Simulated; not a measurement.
The calculation used an electronic-structure code, DFT PBE, scalar-relativistic, plane waves, PAW. All cells share a 420 eV cutoff and Γ-centred k meshes spaced at most about 0.3 Å⁻¹ (about 0.25 or finer for metals, 2π included). No spin polarisation.

All energies are static (0 K, no zero-point motion).

Task: Order these relaxed structures of Zr₂BeMo₃ by energy, lowest first, with the energy over the lowest of them.
A. Space group P-3m1 (No. 164), trigonal, a = 3.205 Å, c = 11.384 Å. Around Zr lie 6 Mo at 2.82–2.89 Å and 6 Zr at 3.21 Å; Be has 6 Mo at 2.29 Å; around Mo on a site of symmetry 3m lie 3 Be at 2.29 Å, 3 Zr at 2.89 Å and 9 Mo at 3.21–3.27 Å; around Mo on a site of symmetry -3m lie 6 Zr at 2.82 Å and 6 Mo at 3.21 Å.
B. Space group Amm2 (No. 38), orthorhombic, a = 4.451 Å, b = 3.286 Å, c = 13.860 Å. Zr on its first site is surrounded by 4 Mo at 2.78 Å, 2 Mo at 2.99 Å, 2 Be at 3.03 Å, 4 Zr at 3.14–3.29 Å and 2 Mo at 3.29 Å; around Zr on its second site lie 4 Be at 2.79 Å, 2 Mo at 2.82 Å, 4 Mo at 3.00–3.14 Å and 4 Zr at 3.14–3.29 Å; Be has 2 Mo at 2.49 Å, 4 Zr at 2.79 Å, 2 Mo at 2.97 Å and 2 Zr at 3.03 Å; Mo on its first site is surrounded by 6 Mo at 2.69–2.77 Å, 2 Zr at 2.82 Å, 2 Be at 2.97 Å, 2 Mo at 3.29 Å and 2 Zr at 3.29 Å; 2 more sites not described.

Result: B (0 meV/atom), A (297 meV/atom). Counting all near atoms (those within 1.25 times the shortest distance at each site; a plus sign parts nearer from farther groups; a slash parts the counts of unlike sites): B has Zr 14, Be 2+8, Mo 2+6/12/10+4; A has Zr 6+6, Be 6, Mo 3/6+6. Origin: A, invented; B, invented, then shaken at random and relaxed again. Even the lowest of the cells shown lies +0.04 eV/atom against the elements.

Cells relaxed within their symmetry can be saddle points. Some structure types and database cells were kept out of the candidates from the start, so a known form may be missing.
